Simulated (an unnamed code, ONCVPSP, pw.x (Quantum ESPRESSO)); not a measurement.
# What a changed setting does to a pw.x run (diamond Si)

Potential: optimised norm-conserving Vanderbilt (ONCV), ONCVPSP 4.0.1.1 (patched build), PBE; core [Ne], reference 3s2 3p2; waves: 3s: rc 1.50 bohr, ncon 5, nbas 8, qcut 3.5 1/bohr, 2 projectors, debl 1.6 Ha; 3p: rc 2.00 bohr, ncon 4, nbas 9, qcut 3.8 1/bohr, 2 projectors, debl 1.1 Ha; d scattering state at 0.09 Ha: rc 1.80 bohr, ncon 4, nbas 8, qcut 6 1/bohr, 2 projectors, debl 3.2 Ha; local part: polynomial inside 1.05 bohr (lpopt 2, dvloc0 -0.5 Ha); core correction: Teter function fitted to the true core (icmod 2), fcfact 0.55.

The reference run (k-mesh 8³, cutoffs 160/640 Ry, Fermi–Dirac 0.01 Ry, mixing_beta 0.4, conv_thr 1e-9, no spin) gives -0.31 GPa at 20.463 Å³/atom, where all-electron LAPW gives -0.05 GPa. This run, with its own iteration cap, changes ecutwfc (ecutrho with it) to 8, a wrong or extreme entry chosen on purpose.

```
&control
  calculation='scf', prefix='x', pseudo_dir='./', outdir='./tmp', tstress=.true., disk_io='none'
/
&system
  ibrav=0, nat=2, ntyp=1, ecutwfc=8, ecutrho=32, nbnd=11,
  occupations='smearing', smearing='fd', degauss=0.01
/
&electrons
  conv_thr=1e-09, mixing_beta=0.4, electron_maxstep=70
/
ATOMIC_SPECIES
Si 1.0 Si.UPF
CELL_PARAMETERS angstrom
  0.00000000 2.73520428 2.73520428
  2.73520428 0.00000000 2.73520428
  2.73520428 2.73520428 0.00000000
ATOMIC_POSITIONS crystal
Si 0.0000 0.0000 0.0000
Si 0.2500 0.2500 0.2500
K_POINTS automatic
8 8 8 0 0 0
```

```bash
pw.x < Si.scf.in > Si.scf.out
```

Task: How does the run end?

Result: It converges in 7 iterations; the free energy moves by +729.6 meV/atom and the pressure by -7.73 GPa. The result is not a property of the crystal.

```
Message from routine setup:
     using ibrav=0 with symmetry is DISCOURAGED, use correct ibrav instead
     lattice parameter (alat)  =       7.3098  a.u.
     unit-cell volume          =     276.1823 (a.u.)^3
     number of electrons       =         8.00
     number of Kohn-Sham states=           11
     kinetic-energy cutoff     =       8.0000  Ry
     charge density cutoff     =      32.0000  Ry
     scf convergence threshold =      1.0E-09
     Exchange-correlation= PBE
     number of k points=    29  Fermi-Dirac smearing, width (Ry)=  0.0100
     iteration #  1     ecut=     8.00 Ry     beta= 0.40
     total energy              =     -20.34360111 Ry
     estimated scf accuracy    <       0.05686189 Ry
     iteration #  2     ecut=     8.00 Ry     beta= 0.40
     total energy              =     -20.34131613 Ry
     estimated scf accuracy    <       0.01818593 Ry
     iteration #  3     ecut=     8.00 Ry     beta= 0.40
     total energy              =     -20.34176940 Ry
     estimated scf accuracy    <       0.00016333 Ry
     iteration #  4     ecut=     8.00 Ry     beta= 0.40
     c_bands:  1 eigenvalues not converged
     total energy              =     -20.34179281 Ry
     estimated scf accuracy    <       0.00001483 Ry
     iteration #  5     ecut=     8.00 Ry     beta= 0.40
     total energy              =     -20.34179393 Ry
     estimated scf accuracy    <       0.00000060 Ry
     iteration #  6     ecut=     8.00 Ry     beta= 0.40
     total energy              =     -20.34179396 Ry
     estimated scf accuracy    <          6.9E-09 Ry
     iteration #  7     ecut=     8.00 Ry     beta= 0.40
     the Fermi energy is     6.4719 ev
!    total energy              =     -20.34179397 Ry
     estimated scf accuracy    <          5.8E-11 Ry
     smearing contrib. (-TS)   =      -0.00009814 Ry
     The total energy is F=E-TS. E is the sum of the following terms:
     one-electron contribution =       4.99156492 Ry
     hartree contribution      =       1.07785819 Ry
     xc contribution           =      -9.73626486 Ry
     ewald contribution        =     -16.67485408 Ry
     convergence has been achieved in   7 iterations
          total   stress  (Ry/bohr**3)                   (kbar)     P=      -80.39
     Message from routine punch:
     Nothing written, as per user request (disk_io='none')
```

The run took about 0.9 s on one core of a shared host (Neoverse-N1, 64 threads, 124 GiB, load 52).

The version of Quantum ESPRESSO was 7.5.
